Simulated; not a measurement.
# Nb-93 nuclear quadrupole resonance in LiNbO3 under strain

Cell: a structure deposited in the COD, relaxed with PBE at fixed cell and then changed (z compressed by 3 %, ions relaxed).

```
CELL_PARAMETERS angstrom
2.56890 1.48316 4.36458
-2.56890 1.48316 4.36458
0.00000 -2.96631 4.36458
ATOMIC_POSITIONS crystal
Li 0.75000 0.75000 0.75000
Li 0.25000 0.25000 0.25000
Nb 0.50000 0.50000 0.50000
Nb 0.00000 0.00000 0.00000
O 0.61752 0.88248 0.25000
O 0.25000 0.61752 0.88248
O 0.88248 0.25000 0.61752
O 0.75000 0.38248 0.11752
O 0.38248 0.11752 0.75000
O 0.11752 0.75000 0.38248
```

Sites (sets of like atoms) are named by element and the number of their first atom in this list.

All values are calculated (DFT, PBE, plane waves and PAW, scalar-relativistic, 420 eV cutoff, Γ-centred 7×7×7 k-points, Fermi–Dirac smearing 0.02 eV), not measured.

Nb-93: I = 9/2, Q = -320.0 mb (year-2017 value). Static lattice, zero field.

**Question.** The simulated lines lie at 0.851, 1.70, 2.55, 3.40 MHz. What are |C_Q|, η and |V_zz| at Nb?

**Answer.** For I = 9/2 and η = 0 the lines are |C_Q|/24 times 1, 2, 3 and 4; η shifts the lowest up most. Here |C_Q| = 20.4 MHz, η = 0.00 and |V_zz| = 2.64 × 10²¹ V/m². The calculation gives V_zz positive; the lines don't show the sign. The site has 6 O at 1.96 Å.

An axis of threefold or higher order runs through Nb, so V_zz lies along it and η is zero.

This high-symmetry form of LiNbO3 is unstable when cold, to polar shifts of Li and Nb. The symmetry of the cell holds that distortion back, wholly or in part, and it would change the field gradients, the more the larger the distortion. Without spin–orbit coupling (the program notes it for Nb) the gradients can shift by some per cent, and by up to a factor of two, as the program warns. At this changed cell the PBE pressure is 15 GPa.

The relaxation (4 steps) took 11 s of wall time (39 s of CPU time) and 0.55 GiB at its peak, on 4 threads of Arm Neoverse V1 (aarch64; 8 cores open to the job, memory cap 8.0 GiB, no GPU), a shared host with a load of 0.4 a core.
